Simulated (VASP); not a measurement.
Write the native input for VASP 6.6.1 that does the following.

| Quantity | Value |
| --- | --- |
| Task | relaxation of the atoms |
| Functional | PBE |
| Potentials or basis | VASP PAW PBE potentials, release 64 (Ba_sv, O, Zr_sv) |
| Cutoff | 520 eV |
| k mesh | 6 × 6 × 1 |
| Occupations | gaussian, width 0.03 eV |
| Spin | no spin polarisation |
| Dipole correction | yes |
| Further INCAR settings | ALGO = Fast; EDIFF = 1e-06; IBRION = 2; EDIFFG = -0.01; NSW = 90 |

The structure of BaZrO3 lies in POSCAR:

```
BaZrO3
1.0
    4.2349500000      0.0000000000      0.0000000000
    0.0000000000      4.2349500000      0.0000000000
    0.0000000000      0.0000000000     16.1174750000
Ba O Zr
1 3 1
Direct
    0.0000000000      0.0000000000      0.4343112100
    0.5000000000      0.5000000000      0.4343112100
    0.0000000000      0.5000000000      0.5656887900
    0.5000000000      0.0000000000      0.5656887900
    0.5000000000      0.5000000000      0.5656887900
```

The cell was built by a generator and needn't be a form met in nature.

These files were run (other wordings do the same):

INCAR

```
  PREC = Accurate
  ENCUT = 520
  EDIFF = 1E-6
  ISMEAR = 0
  SIGMA = 0.03
  LREAL = F
  LASPH = T
  NELM = 120
  ALGO = Fast
  ISIF = 2
  LWAVE = F
  LCHARG = F
  LDIPOL = T
  IDIPOL = 3
  DIPOL = 0.5 0.5 0.513
  GGA = PE
  IBRION = 2
  NSW = 90
  EDIFFG = -0.01
  KPAR = 2
```

KPOINTS

```
Automatic mesh
0
Gamma
  6 6 1
```

Potentials or basis: VASP PAW PBE potentials, release 64 (Ba_sv, O, Zr_sv).

Launch:

```sh
$ cat potpaw_PBE.64/Ba_sv/POTCAR potpaw_PBE.64/O/POTCAR potpaw_PBE.64/Zr_sv/POTCAR > POTCAR
$ mpirun -np 2 vasp_std > vasp.out
```

It gave:

```yaml
Energy_gained_by_relaxing: 90.8 meV/atom
Ionic_steps: 12
Largest_force_after_relaxing: 0.003 eV/Å
Band_gap_on_the_k_mesh: 2.78 eV, indirect (least direct gap 3.19 eV)
```

Caveat: spin-orbit coupling is left out, which moves the levels of the heavy elements.

Wall time 4.9 min on 2 MPI ranks on Intel(R) Xeon(R) 6975P-C (Granite Rapids), with other jobs on the host, peak memory 0.41 GiB a rank.
